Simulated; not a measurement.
## Si on Ni(111): change of the work function

Aim: the work function of Ni(111) at several coverages of Si (hcp site), and the dipole that each adsorbate carries.

Main program and level: unnamed code; plane-wave DFT, PBE-D3(BJ), built-in PAW.

**1. The starting structure**

The cell holds 4 atoms: 4 Ni. Cell: a = 2.489 Å, b = 2.489 Å, c = 24.097 Å, α = 90.0°, β = 90.0°, γ = 60.0°. Vacuum lies along c.

**2. The clean slab**

The bare slab comes first, as the zero from which every change is counted. The two lowest layers are held at bulk places and the upper ones relax. The dipole correction removes the false field that a one-sided slab makes across the periodic vacuum, so each face gets a flat vacuum level of its own.

Contents of input.yaml:

```yaml
crystal:
  lattice:
    - [2.4890158698, 0.0, 0.0]
    - [1.2445079349, 2.1555509736, 0.0]
    - [0.0, 0.0, 24.0968188426]
  atoms:
    - { symbol: Ni, position: [0.0, 0.0, 0.3734932839], spin: 0.7 }
    - { symbol: Ni, position: [0.3333333333, 0.3333333333, 0.4578310946], spin: 0.7 }
    - { symbol: Ni, position: [0.6666666667, 0.6666666667, 0.5421689054], spin: 0.7 }
    - { symbol: Ni, position: [0.0, 0.0, 0.6265067161], spin: 0.7 }
magnetization:
  spin_polarized: true
kpoints:
  mp_grid: { grid: [14, 14, 1] }
hamiltonian:
  xc: pbe
  dispersion: d3bj
scf:
  occupations: { method: fermi_dirac, width: 0.1 }
  convergence: { dr2_threshold: 1.0e-08 }
efield:
  axis: 3
  dipole_correction: true
  ramp_position: 0.97
  ramp_width: 0.06
relax:
  f_tol: 0.02
  max_steps: 60
  constraints: [{ sites: [0, 1] }]
output:
  write_potential: true
  write_density: true
  volumetric_format: npy
```

Command:

```sh
$ dft run input.yaml --threads 8 --pin off --max-ram 12288MiB --backend cpu --events-out ev --progress --plain --runs-dir out
```

Numbers of over 12 decimals in the logs are rounded to 6 here.

Log:

```text
Engine: dft, x86_64-unknown-linux-gnu
Pseudopotentials: kind: paw
Pseudopotential: Ni, paw, valence charge 18, recommended cutoff 420 eV (normal), Ni.paw
Functional definition: PBE
  parameter kappa = 0.804
  parameter beta = 0.066725
  exchange = pbe_x(kappa = kappa, mu = beta*pi^2/3)
  correlation = pbe_c(beta = beta)
Crystal: 4 atoms, lattice volume = 129.284 Å³
Basis set: ecut = 420 eV, 2439 PW (Γ), exchange–correlation on 36×36×324 points (8 copies of the dense FFT grid, shifted against one another)
Bands: 45, of which v1, the nominal top of the filled ones, is band 36 counted from 1 (35 counted from 0)
Symmetry: 6 space group operations
k-points: 24 of 196 (time reversal used)
Non-local potential: Ni, projectors of the file, l = 0: 3, l = 1: 2, l = 2: 3, l = 3: 1
PAW form: soft (Blöchl's): semilocal exchange-correlation on the pseudo side does not see the compensation charge
PAW one-centre angular grid: Ni, 590 points (default); XC on 64 Gauss nodes
Initial density: superposition of atomic densities (neutral atoms: chi_scale 0, normalization atom)
Starting moments: Σ|m| = 2.8 μB on 4 of 4 sites
Initial wavefunctions: pseudopotential atomic-orbital guess
Functional: x = pbe(κ = 0.804, μ = 0.219515), c = pbe(β = 0.066725)
SCF iter   1: F=—  HF=-23355.315482 eV  |F-HF|=—  |Δ(HF+E_count)|=         —  Δρ=2.85e-2 (↑1.10e-2 ↓2.85e-2)  dr2=2.68e0  dr2_m=2.61e-1  M=2.977 μB ∫|m|=3.128 μB  β_m=1.00  ethr=3.10e-3  p=0.000 e·Å  D=5.13e-13 V/Å  ΔV_dip=-0.00 eV  dr2_dipole=2.68e-7  V_vac-E_F(+/−)=7.25/7.25 eV  ⟨swp⟩=11.4  Hψ=11064  notcnv=0  defer=16
Mixer restart at iter 1: flushing history
efield: sawtooth ramp at fractional position 0.9700 (set: `efield.ramp_position`, or a place that a band, a saddle search or an elastic batch's reference lends), width 0.0600; the density the first Hamiltonian is built on has a dipole p = 0.000 e·Å; the dipole correction subtracts the counter field D = 5.13e-13 V/Å, which shifts the + side's vacuum level by -0.00 eV against the − side's; the planar-averaged density in the ramp window peaks in size at 7.6e-6 e/Å³
preconditioner: auto → LDOS  [metal: Δε(μ)=0.028 eV  Ē_g=7.188 eV  σ=0.100 eV  W_gap=0.07  n_scr=18 (ndim 8)  ℏωp=20.7 eV  f_vac=0.604  D(μ)=7.98/eV (n_scr^D=102)]
spin=Collinear: LDOS preconditioning applied to the charge; magnetization (m = ρ↑ − ρ↓) channel mixes plain (no charge-response kernel on spin).
SCF iter   2: F=—  HF=-23355.900916 eV  |F-HF|=—  |Δ(HF+E_count)|=   5.85e-1  Δρ=1.19e-2 (↑1.19e-2 ↓9.64e-3)  dr2=4.67e-1  dr2_m=4.72e-3  M=2.910 μB ∫|m|=3.210 μB  β_m=0.32  ethr=3.10e-3  p=0.000 e·Å  D=1.07e-5 V/Å  ΔV_dip=-0.00 eV  dr2_dipole=4.91e-8  V_vac-E_F(+/−)=6.42/6.42 eV  ⟨swp⟩=2.6  Hψ=3776  notcnv=0  defer=43
density mixer auto → msr1: a metal under ldos (density of states about μ 3.83 of a free-electron gas's, 18 screened modes)
SCF iter   3: F=—  HF=-23357.256043 eV  |F-HF|=—  |Δ(HF+E_count)|=    1.36e0  Δρ=6.15e-3 (↑6.15e-3 ↓5.14e-3)  dr2=1.19e-1  dr2_m=4.38e-3  M=2.898 μB ∫|m|=3.229 μB  β_m=0.52  ethr=6.49e-4  p=-0.000 e·Å  D=-4.36e-7 V/Å  ΔV_dip=0.00 eV  dr2_dipole=6.78e-9  V_vac-E_F(+/−)=5.98/5.98 eV  ⟨swp⟩=3.0  Hψ=3603  notcnv=0  defer=44
SCF iter   4: F=—  HF=-23358.746708 eV  |F-HF|=—  |Δ(HF+E_count)|=         —  Δρ=6.67e-3 (↑4.31e-3 ↓6.67e-3)  dr2=1.00e-1  dr2_m=2.96e-3  M=2.797 μB ∫|m|=3.188 μB  β_m=0.52  ethr=1.66e-4  p=-0.000 e·Å  D=-2.94e-6 V/Å  ΔV_dip=0.00 eV  dr2_dipole=2.63e-10  V_vac-E_F(+/−)=5.42/5.42 eV  ⟨swp⟩=3.6  Hψ=4862  notcnv=0  defer=46
SCF iter   5: F=—  HF=-23359.007238 eV  |F-HF|=—  |Δ(HF+E_count)|=   2.61e-1  Δρ=4.67e-3 (↑1.51e-3 ↓4.67e-3)  dr2=3.11e-2  dr2_m=4.46e-3  M=2.719 μB ∫|m|=3.115 μB  β_m=0.76  ethr=1.39e-4  p=-0.000 e·Å  D=-3.66e-6 V/Å  ΔV_dip=0.00 eV  dr2_dipole=4.72e-10  V_vac-E_F(+/−)=5.24/5.24 eV  ⟨swp⟩=2.3  Hψ=3469  notcnv=0  defer=48
SCF iter   6: F=—  HF=-23359.061646 eV  |F-HF|=—  |Δ(HF+E_count)|=   5.44e-2  Δρ=2.76e-3 (↑1.29e-3 ↓2.76e-3)  dr2=1.18e-2  dr2_m=1.15e-3  M=2.657 μB ∫|m|=3.052 μB  β_m=0.84  ethr=4.33e-5  p=0.000 e·Å  D=2.86e-6 V/Å  ΔV_dip=-0.00 eV  dr2_dipole=8.27e-9  V_vac-E_F(+/−)=5.15/5.15 eV  ⟨swp⟩=2.2  Hψ=3541  notcnv=0  defer=49
SCF iter   7: F=—  HF=-23359.061944 eV  |F-HF|=—  |Δ(HF+E_count)|=   2.98e-4  Δρ=2.23e-3 (↑1.43e-3 ↓2.23e-3)  dr2=9.75e-3  dr2_m=3.94e-4  M=2.651 μB ∫|m|=3.047 μB  β_m=0.69  ethr=1.64e-5  p=-0.000 e·Å  D=-8.53e-6 V/Å  ΔV_dip=0.00 eV  dr2_dipole=2.21e-8  V_vac-E_F(+/−)=5.06/5.06 eV  ⟨swp⟩=2.5  Hψ=4469  notcnv=0  defer=56
SCF iter   8: F=—  HF=-23359.060853 eV  |F-HF|=—  |Δ(HF+E_count)|=   1.09e-3  Δρ=4.63e-4 (↑1.58e-4 ↓4.63e-4)  dr2=2.68e-4  dr2_m=3.35e-5  M=2.651 μB ∫|m|=3.048 μB  β_m=0.70  ethr=1.35e-5  p=0.000 e·Å  D=2.06e-6 V/Å  ΔV_dip=-0.00 eV  dr2_dipole=2.31e-10  V_vac-E_F(+/−)=5.09/5.09 eV  ⟨swp⟩=2.0  Hψ=3208  notcnv=0  defer=54
SCF iter   9: F=—  HF=-23359.060849 eV  |F-HF|=—  |Δ(HF+E_count)|=   3.99e-6  Δρ=8.51e-5 (↑8.51e-5 ↓7.74e-5)  dr2=2.16e-5  dr2_m=6.01e-6  M=2.652 μB ∫|m|=3.050 μB  β_m=0.64  ethr=3.72e-7  p=-0.000 e·Å  D=-4.04e-6 V/Å  ΔV_dip=0.00 eV  dr2_dipole=1.20e-9  V_vac-E_F(+/−)=5.09/5.09 eV  ⟨swp⟩=3.4  Hψ=4844  notcnv=0  defer=54
SCF iter  10: F=—  HF=-23359.060844 eV  |F-HF|=—  |Δ(HF+E_count)|=   4.86e-6  Δρ=4.34e-5 (↑4.34e-5 ↓3.18e-5)  dr2=3.72e-6  dr2_m=5.67e-7  M=2.651 μB ∫|m|=3.050 μB  β_m=0.79  ethr=3.00e-8  p=0.000 e·Å  D=2.80e-6 V/Å  ΔV_dip=-0.00 eV  dr2_dipole=4.52e-8  V_vac-E_F(+/−)=5.08/5.08 eV  ⟨swp⟩=2.0  Hψ=3090  notcnv=0  defer=54
SCF iter  11: F=—  HF=-23359.060846 eV  |F-HF|=—  |Δ(HF+E_count)|=   1.16e-6  Δρ=2.40e-5 (↑2.01e-5 ↓2.40e-5)  dr2=1.15e-6  dr2_m=1.66e-7  M=2.651 μB ∫|m|=3.051 μB  β_m=0.79  ethr=5.17e-9  p=-0.000 e·Å  D=-5.79e-6 V/Å  ΔV_dip=0.00 eV  dr2_dipole=2.98e-8  V_vac-E_F(+/−)=5.08/5.08 eV  ⟨swp⟩=2.2  Hψ=3046  notcnv=0  defer=54
SCF iter  12: F=—  HF=-23359.060846 eV  |F-HF|=—  |Δ(HF+E_count)|=   4.71e-7  Δρ=1.60e-5 (↑1.18e-5 ↓1.60e-5)  dr2=6.17e-7  dr2_m=6.53e-8  M=2.651 μB ∫|m|=3.051 μB  β_m=0.64  ethr=1.60e-9  p=0.000 e·Å  D=9.63e-6 V/Å  ΔV_dip=-0.00 eV  dr2_dipole=4.76e-8  V_vac-E_F(+/−)=5.08/5.08 eV  ⟨swp⟩=2.0  Hψ=3474  notcnv=0  defer=54
SCF iter  13: F=—  HF=-23359.060846 eV  |F-HF|=—  |Δ(HF+E_count)|=   1.17e-7  Δρ=6.81e-6 (↑4.57e-6 ↓6.81e-6)  dr2=7.63e-8  dr2_m=1.62e-8  M=2.651 μB ∫|m|=3.051 μB  β_m=0.64  ethr=8.57e-10  p=-0.000 e·Å  D=-3.20e-6 V/Å  ΔV_dip=0.00 eV  dr2_dipole=3.44e-10  V_vac-E_F(+/−)=5.08/5.08 eV  ⟨swp⟩=2.4  Hψ=3692  notcnv=0  defer=54
[...]
SCF iter   2: F=—  HF=-23359.069106 eV  |F-HF|=—  |Δ(HF+E_count)|=   8.49e-4  Δρ=1.42e-3 (↑1.42e-3 ↓9.85e-4)  dr2=6.01e-3  dr2_m=2.46e-4  M=2.645 μB ∫|m|=3.040 μB  β_m=0.31  ethr=6.14e-5  p=0.002 e·Å  D=2.32e-3 V/Å  ΔV_dip=-0.06 eV  dr2_dipole=1.28e-3  V_vac-E_F(+/−)=5.02/5.08 eV  ⟨swp⟩=1.9  Hψ=2936  notcnv=0  defer=58
density mixer auto → msr1: a metal under ldos (density of states about μ 3.52 of a free-electron gas's, 18 screened modes)
SCF iter   3: F=—  HF=-23359.069015 eV  |F-HF|=—  |Δ(HF+E_count)|=   9.15e-5  Δρ=1.04e-3 (↑1.04e-3 ↓6.48e-4)  dr2=1.48e-3  dr2_m=4.30e-4  M=2.646 μB ∫|m|=3.040 μB  β_m=0.49  ethr=8.34e-6  p=0.002 e·Å  D=2.23e-3 V/Å  ΔV_dip=-0.05 eV  dr2_dipole=3.41e-4  V_vac-E_F(+/−)=5.02/5.08 eV  ⟨swp⟩=2.0  Hψ=2664  notcnv=0  defer=58
SCF iter   4: F=—  HF=-23359.069532 eV  |F-HF|=—  |Δ(HF+E_count)|=   5.17e-4  Δρ=6.59e-4 (↑6.59e-4 ↓2.65e-4)  dr2=4.29e-4  dr2_m=1.79e-4  M=2.644 μB ∫|m|=3.038 μB  β_m=0.47  ethr=2.05e-6  p=0.001 e·Å  D=1.78e-3 V/Å  ΔV_dip=-0.04 eV  dr2_dipole=8.30e-5  V_vac-E_F(+/−)=5.04/5.08 eV  ⟨swp⟩=2.3  Hψ=3246  notcnv=0  defer=57
SCF iter   5: F=—  HF=-23359.069508 eV  |F-HF|=—  |Δ(HF+E_count)|=   2.45e-5  Δρ=2.93e-4 (↑1.11e-4 ↓2.93e-4)  dr2=9.88e-5  dr2_m=4.05e-5  M=2.643 μB ∫|m|=3.037 μB  β_m=0.51  ethr=5.96e-7  p=0.001 e·Å  D=1.06e-3 V/Å  ΔV_dip=-0.03 eV  dr2_dipole=2.72e-5  V_vac-E_F(+/−)=5.05/5.08 eV  ⟨swp⟩=2.0  Hψ=3128  notcnv=0  defer=57
SCF iter   6: F=—  HF=-23359.069506 eV  |F-HF|=—  |Δ(HF+E_count)|=   1.91e-6  Δρ=1.08e-4 (↑1.08e-4 ↓9.71e-5)  dr2=2.10e-5  dr2_m=9.60e-6  M=2.642 μB ∫|m|=3.037 μB  β_m=0.62  ethr=1.37e-7  p=0.001 e·Å  D=8.86e-4 V/Å  ΔV_dip=-0.02 eV  dr2_dipole=7.94e-6  V_vac-E_F(+/−)=5.06/5.08 eV  ⟨swp⟩=2.0  Hψ=3086  notcnv=0  defer=57
SCF iter   7: F=—  HF=-23359.069511 eV  |F-HF|=—  |Δ(HF+E_count)|=   5.06e-6  Δρ=3.79e-5 (↑3.79e-5 ↓3.50e-5)  dr2=9.89e-6  dr2_m=5.60e-7  M=2.642 μB ∫|m|=3.036 μB  β_m=0.54  ethr=2.92e-8  p=0.000 e·Å  D=5.36e-4 V/Å  ΔV_dip=-0.01 eV  dr2_dipole=3.22e-6  V_vac-E_F(+/−)=5.07/5.08 eV  ⟨swp⟩=2.2  Hψ=3459  notcnv=0  defer=57
SCF iter   8: F=—  HF=-23359.069510 eV  |F-HF|=—  |Δ(HF+E_count)|=   9.03e-7  Δρ=1.51e-5 (↑1.37e-5 ↓1.51e-5)  dr2=1.24e-6  dr2_m=1.51e-7  M=2.642 μB ∫|m|=3.036 μB  β_m=0.55  ethr=1.37e-8  p=0.000 e·Å  D=5.60e-4 V/Å  ΔV_dip=-0.01 eV  dr2_dipole=3.89e-7  V_vac-E_F(+/−)=5.07/5.08 eV  ⟨swp⟩=2.2  Hψ=2951  notcnv=0  defer=57
SCF iter   9: F=—  HF=-23359.069510 eV  |F-HF|=—  |Δ(HF+E_count)|=   7.85e-8  Δρ=1.02e-5 (↑5.08e-6 ↓1.02e-5)  dr2=1.35e-7  dr2_m=5.04e-8  M=2.642 μB ∫|m|=3.036 μB  β_m=0.66  ethr=1.72e-9  p=0.000 e·Å  D=5.49e-4 V/Å  ΔV_dip=-0.01 eV  dr2_dipole=7.87e-9  V_vac-E_F(+/−)=5.07/5.08 eV  ⟨swp⟩=1.9  Hψ=2879  notcnv=0  defer=57
SCF iter  10: F=—  HF=-23359.069510 eV  |F-HF|=—  |Δ(HF+E_count)|=   4.08e-8  Δρ=3.77e-6 (↑2.85e-6 ↓3.77e-6)  dr2=2.01e-8  dr2_m=1.01e-8  M=2.642 μB ∫|m|=3.036 μB  β_m=0.77  ethr=1.87e-10  p=0.000 e·Å  D=5.43e-4 V/Å  ΔV_dip=-0.01 eV  dr2_dipole=5.89e-9  V_vac-E_F(+/−)=5.07/5.08 eV  ⟨swp⟩=2.1  Hψ=2988  notcnv=0  defer=57
SCF iter  11: F=—  HF=-23359.069510 eV  |F-HF|=—  |Δ(HF+E_count)|=   1.52e-8  Δρ=2.55e-6 (↑1.49e-6 ↓2.55e-6)  dr2=1.48e-8  dr2_m=9.55e-10  M=2.642 μB ∫|m|=3.036 μB  β_m=0.65  ethr=2.79e-11  p=0.000 e·Å  D=5.33e-4 V/Å  ΔV_dip=-0.01 eV  dr2_dipole=1.09e-9  V_vac-E_F(+/−)=5.07/5.08 eV  ⟨swp⟩=2.3  Hψ=3621  notcnv=0  defer=57
SCF iter  12: F=—  HF=-23359.069510 eV  |F-HF|=—  |Δ(HF+E_count)|=  6.58e-10  Δρ=1.29e-6 (↑1.00e-6 ↓1.29e-6)  dr2=3.31e-9  dr2_m=4.72e-10  M=2.642 μB ∫|m|=3.036 μB  β_m=0.57  ethr=2.05e-11  p=0.000 e·Å  D=5.35e-4 V/Å  ΔV_dip=-0.01 eV  dr2_dipole=1.33e-10  V_vac-E_F(+/−)=5.07/5.08 eV  ⟨swp⟩=2.0  Hψ=3156  notcnv=0  defer=57
SCF iter  13: F=-23359.069510 eV  HF=-23359.069510 eV  |F-HF|=9.50e-10  |Δ(HF+E_count)|=   1.71e-9  Δρ=8.27e-7 (↑2.39e-7 ↓8.27e-7)  dr2=1.72e-9  dr2_m=1.20e-10  M=2.642 μB ∫|m|=3.036 μB  ethr=4.59e-12  p=0.000 e·Å  D=5.34e-4 V/Å  ΔV_dip=-0.01 eV  dr2_dipole=4.43e-12  V_vac-E_F(+/−)=5.07/5.08 eV  ⟨swp⟩=6.2  Hψ=14102  notcnv=0
SCF 3 converged in 13 iterations: F = -23359.069510 eV  dr2 = 1.72e-9
relax step   3: F+E_penalty+E_count = -23359.06951032 eV  Δ(F+E_penalty+E_count) = -2.807e-3 eV  max|allowed force component| = 5.841e-3 eV/Å  Δτ_max = 0.0451 Å  (13 SCF iters, accepted)
NSCF: frozen V_eff on 24 k-points
the band table was solved once a step of the walk had ended and its energy, with any forces and stress, was formed, with the checks that follow a solve (11582 applications of the Hamiltonian). They found nothing against the state; the energy, forces and stress were not computed again (output.eigenvalues in the input reference)
WARN: The output density's exchange-correlation potential varies sharply where the density is thin. Do not read a vacuum level from v_tot or v_xc, or from such a field of the output density. On a cell that repeats whose density bears no net charge and no dipole along the vacuum's axis use v_es (v_loc + v_h of the components); under efield.dipole_correction with no amplitude use v_es + v_field, which holds any externa [...]
SCF converged after 13 iterations
Magnetization: 2.6418 μB (37.3209 up, 34.6791 down)
Absolute magnetization: 3.0392 μB (∫|ρ↑−ρ↓|, with the PAW one-centre terms)
Spin contamination: 0.0388 ħ² per cell (⟨S²⟩ above its minimum at these occupations)
Per-site moments (μB) at R_I (Å): [(0.698092, 1.026719), (0.704544, 1.013399), (0.705066, 1.013399), (0.700439, 1.013699)]
Free energy (F): -23359.069510 eV
Harris-Foulkes:  -23359.069510 eV  (|F-HF|=9.50e-10)
Internal energy: -23358.838363 eV  (E = F + TS)
E sigma→0 (E₀):  -23358.953937 eV
Entropy (-TS):   -0.231147 eV (-57.787 meV/atom)
Fermi energy:    2.808771 eV
Dipole field:    D = 0.000531 V/Å  (p = 0.000379 e·Å, saw-weighted, corrected)
Work function:   Φ+ = 5.0678 eV   Φ− = 5.0806 eV
Levels:          The Fermi level and band energies are counted from a zero that moves with the ramp; work functions are not
--- Per-component energies (eV) ---
  E_band       = -2233.935437
  E_kinetic    = 1126.562069
  E_local      = -173762.675583  (includes V_loc(G=0)·N_el)
  E_nonlocal   = 2547.153864
  E_hartree    = 85198.170582
  E_xc         = -336.565296
  E_vxc        = -433.743874  (∫ρ·V_xc dr)
  E_paw        = -6522.575506  (= ΣΔE_a)
  E_vpaw       = -2107.578322  (= ΣTr[D̂ρ^β])
  E_aug_tail   = 0.002108  (compensation charges beyond the density's cutoff)
  E_efield     = 0.000000  (sawtooth field / dipole correction)
  E_vefield    = 0.001129  (∫n·V_field dr)
  E_ewald      = 68392.463855
  E_disp       = -1.374455  (pairwise vdW)
  E_smearing   = -0.231147  (= −TS)
  E_closure    = -0.000000  (closes the sum)
  Σ components = -23359.069510   (vs F -23359.069510, Δ=0.00e0)
--- Forces (eV/Å), atoms counted from 1 ---
  atom   1  Ni    -0.00000000     0.00000000     0.20295712
  atom   2  Ni    -0.00000000     0.00000000    -0.20954695
  atom   3  Ni     0.00000000     0.00000000     0.00075258
  atom   4  Ni     0.00000000     0.00000000     0.00584068
  max |Σ_I F_I| component: 3.43e-6 eV/Å
--- Band table (eV; the first three rows and the last of 48) ---
  k-point 0 ↑: bands = [... 32 lower, 1.4881, 1.6417, 1.6417, 2.0180, 2.0180, 2.1368, 2.1878, 2.1878, ... 5 higher]
  k-point 1 ↑: bands = [... 32 lower, 1.4410, 1.5706, 1.6591, 1.7407, 1.8543, 2.0157, 2.1909, 2.6961, ... 5 higher]
  k-point 2 ↑: bands = [... 32 lower, 1.2722, 1.3810, 1.5005, 1.6737, 2.0102, 2.0787, 2.1984, 3.4152, ... 5 higher]
  k-point 23 ↓: bands = [... 32 lower, 2.7279, 2.8506, 2.9109, 2.9474, 7.1573, 7.5082, 8.0667, 8.6953, ... 5 higher]
--- Relaxed structure (3 steps of the walk, 3 accepted, 0 SCFs on fresh bases) ---
  F+E_penalty+E_count = -23359.06951032 eV   max|allowed force component| = 5.841e-3 eV/Å
  atoms:
    - { symbol: Ni, position: [0.0, 0.0, 0.373493] }
    - { symbol: Ni, position: [0.333333, 0.333333, 0.4578310946] }
    - { symbol: Ni, position: [0.666667, 0.666667, 0.540522] }
    - { symbol: Ni, position: [0, 0.0, 0.623251] }
```

Wall time 30 s (8 threads of Intel Xeon Platinum 8259CL at 2.50GHz (Skylake/Cascade Lake), shared host); peak memory 0.74 GiB.

Step by step:

| step | energy less that of the first step (eV) | largest force component (eV/Å) |
| --- | --- | --- |
| 1 | 0.0000 | 0.2167 |
| 2 | -0.0059 | 0.1266 |
| 3 | -0.0087 | 0.0058 |

Forces are held to the 6 operations that the run works with; a distortion that breaks them can't arise in this run.

The atoms that moved most (Å):

| atom | dx | dy | dz | length |
| --- | --- | --- | --- | --- |
| Ni4 | 0.000 | 0.000 | -0.078 | 0.078 |
| Ni3 | 0.000 | 0.000 | -0.040 | 0.040 |

Final coordinates:

```xyz
4
Lattice="2.4890 0.0000 0.0000 1.2445 2.1556 0.0000 0.0000 0.0000 24.0968" Properties=species:S:1:pos:R:3
Ni    0.0000    0.0000    9.0000
Ni    1.2445    0.7185   11.0323
Ni    2.4890    1.4370   13.0249
Ni    0.0000    0.0000   15.0184
```

Numbers from this step:

```
energy at zero smearing   : -23358.9539 eV
total moment              : 2.642 μB
site moments              : 0.6981, 0.7045, 0.7051, 0.7004 μB
work function, upper face : 5.068 eV
dipole along the normal   : 3.79e-4 e·Å
```

Running mean over 2.032 Å of the planar mean; the ramp of the sawtooth is left out. The electron's electrostatic potential energy less the Fermi level by z:

z (Å), electron's electrostatic potential energy less the Fermi level (eV) and a bar from the least value:
```
      3.0        5.1 ##############################
      3.5        5.1 ##############################
      4.0        5.1 ##############################
      4.5        5.1 ##############################
      5.0        5.1 ##############################
      5.5        5.1 ##############################
      6.0        5.0 ##############################
      6.5        4.9 ##############################
      7.0        4.4 #############################
      7.5        2.2 #########################
      8.0       -3.2 ##############
      8.5       -8.4 #####
      9.0      -10.0 ##
      9.5      -10.3 #
     10.0      -10.3 #
     10.5      -10.4 #
     11.0      -10.4 #
     11.5      -10.7 
     12.0      -10.9 
     12.5      -10.7 
     13.0      -10.5 #
     13.5      -10.6 
     14.0      -10.8 
     14.5      -10.6 #
     15.0      -10.1 #
     15.5       -8.5 ####
     16.0       -3.4 ##############
     16.5        2.1 ########################
     17.0        4.3 #############################
     17.5        4.9 ##############################
     18.0        5.0 ##############################
     18.5        5.1 ##############################
     19.0        5.1 ##############################
     19.5        5.1 ##############################
     20.0        5.1 ##############################
     20.5        5.1 ##############################
     21.0        5.1 ##############################
```

Site moment by atom:

| atom | site moment (μB) |
| --- | --- |
| Ni1 | 0.698 |
| Ni2 | 0.705 |
| Ni3 | 0.705 |
| Ni4 | 0.700 |

The relaxation took 3 steps and lowered the energy by 0.0087 eV; the largest force on the free atoms ends at 0.0058 eV/Å.

The work function of the upper face is 5.07 eV.

[end of part 1 of 5]

[Logs are printed without paths, hosts, clocks, repeated set-up lines and the standing remarks that a program may print on its own settings, such as how far it seeks lower states.]

[Hosts, paths, dates, database ids (printed as entryN), source tags and the programs' standing remarks are cut or masked in the printed files.]

[Maps of the electrostatic potential energy from the program leave out the sawtooth potential of an applied field or a dipole correction, so their vacuum need not be flat; planar profiles and work functions include it.]
